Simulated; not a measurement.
# Equation of state of lanthanum, simple cubic

Level of theory: DFT, LDA (PW92), plane waves (420 eV) with PAW, scalar-relativistic. (PAW data from PBE, frozen cores regenerated.)

The cell is scaled uniformly from the relaxed one, with fractional coordinates and shape fixed. Energies are extrapolated to zero smearing, pressures are those at the given smearing. Magnetic state: spin not included.

```
V (Å³/atom)  E − E₀ (meV/atom)  P (GPa)
     27.950               44.1     4.70
     29.220               16.5     2.74
     30.491                2.9     1.18
     31.761                0.4    -0.08
     33.032                6.8    -1.13
     34.302               20.9    -2.02
     35.572               41.5    -2.77
```

(1) Fit a third-order Birch-Murnaghan equation.

Answers

(1) V₀ = 31.45 Å³/atom, B₀ = 30 GPa, B₀′ = 3.8.

Timing: 7 timed runs behind this took 0.81 to 1.1 s of wall time each (median 1.1 s), on 2 threads of Arm Neoverse V1. The hosts were shared, and the program was a development build.
